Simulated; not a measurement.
All numbers below come from DFT PBE, scalar-relativistic, plane waves, PAW. Settings: cutoff 420 eV, Γ-centred meshes spaced at most about 0.3 Å⁻¹, and about 0.25 Å⁻¹ or finer for metals (2π included), Gaussian smearing. Spin is collinear.

These are static total energies at zero pressure.

Task: Which of these relaxed structures of VH4 is the lowest in energy?
1.
(parallel moments up to 0.7 μB)
Space group Imma (No. 74). a = 3.360 Å, b = 3.677 Å, c = 9.558 Å, α = 90.00°, β = 90.00°, γ = 90.00°
```
atom  site  symmetry       x       y       z
   V    4e       mm2  0.5000  0.2500  0.8704
   H    4e       mm2  0.5000  0.7500  0.9368
   H    8g       .2. 0.7500  0.5166  0.7500
   H    4e       mm2  0.5000  0.2500  0.5673
```

2.
(parallel moments up to 0.6 μB)
Space group I4/m (No. 87). a = 4.285 Å, b = 4.285 Å, c = 2.742 Å, α = 90.00°, β = 90.00°, γ = 90.00°
| atom | site | symmetry | x | y | z |
| --- | --- | --- | --- | --- | --- |
| V | 2a | 4/m.. | 0.0000 | 0.0000 | 0.0000 |
| H | 8h | m.. | 0.2216 | 0.6218 | 0.0000 |

Result: 1. The other, cell 2, lies 60 meV/atom higher. Counting H atoms around V (those within 1.25 times the shortest such distance or 1.15 times the sum of covalent radii, 1.27 where that leaves under three): cell 1 has V 9; cell 2 has V 12. Origin: cell 1, invented, then shaken at random and relaxed again; cell 2, invented. Shaken at random and relaxed again, cell 2 falls into cell 1, 60 meV/atom lower, so it is a saddle point or a shallow minimum. Even the lowest of the cells shown lies +0.15 eV/atom against the elements.

With hydrogen, zero-point motion can shift such differences by 10 meV/atom or more. Another magnetic order may lie lower. Cells without such a test can be saddle points. Some structure types and database cells were kept out of the candidates from the start, so a known form may be missing.
